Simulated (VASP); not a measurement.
A run of VASP 6.6.1 is set up as follows.

Contents of INCAR:

```
SYSTEM = MoSe2
PREC     = Accurate       ! precision mode
ENCUT    = 520            ! plane-wave cutoff, eV
EDIFF    = 1E-7           ! SCF threshold, eV
ISMEAR   = 0              ! smearing method
SIGMA    = 0.01           ! smearing width, eV
LREAL    = .False.        ! projectors in reciprocal space
LASPH    = .True.         ! aspherical terms in the spheres
NELM     = 100            ! most SCF steps
ALGO     = Normal         ! electronic algorithm
ISIF     = 2              ! what is computed and relaxed
LWAVE    = .False.        ! write WAVECAR
LCHARG   = .False.        ! write CHGCAR
LDIPOL   = .True.       
IDIPOL   = 3            
DIPOL    = 0.5 0.5 0.316
GGA      = PE             ! functional
NBANDS   = 35             ! bands
```

KPOINTS

```
Automatic mesh
0
Gamma
  6 6 1
  0 0 0
```

File POSCAR:

```
MoSe2
1.0
    3.3043660146      0.0000000000      0.0000000000
   -1.6521830073      2.8616649120      0.0000000000
    0.0000000000      0.0000000000     44.2954452752
Mo Se
2 4
Direct
    0.3333333333      0.6666666667      0.2420215666
    0.6666666667      0.3333333333      0.3900976011
    0.6666666667      0.3333333333      0.2794543320
    0.6666666667      0.3333333333      0.2046262436
    0.3333333333      0.6666666667      0.4274929241
    0.3333333333      0.6666666667      0.3526648357
```

Potentials or basis: VASP PAW PBE potentials, release 64 (Mo_sv, Se).

Run with:

```sh
$ cat potpaw_PBE.64/Mo_sv/POTCAR potpaw_PBE.64/Se/POTCAR > POTCAR
$ mpirun -np 1 vasp_std > vasp.out
```

Predict the largest force.

0.330 eV/Å.

Estimate the band gap on the k mesh.

1.25 eV, indirect (least direct gap 1.44 eV).

Forces in eV/Å, atoms in the order of the input:
```
Mo   0.000  0.000 -0.015
Mo   0.000  0.000  0.015
Se   0.000  0.000  0.238
Se   0.000  0.000 -0.330
Se   0.000  0.000  0.330
Se   0.000  0.000 -0.238
```

Expect the measured gap to be larger: semilocal functionals such as PBE lack the derivative discontinuity.

Timing: the PBE single point behind this (6 atoms in its input) took 3.6 min of wall time on one MPI rank of Intel Xeon Platinum 8559C (Emerald Rapids). The host was shared with other jobs.
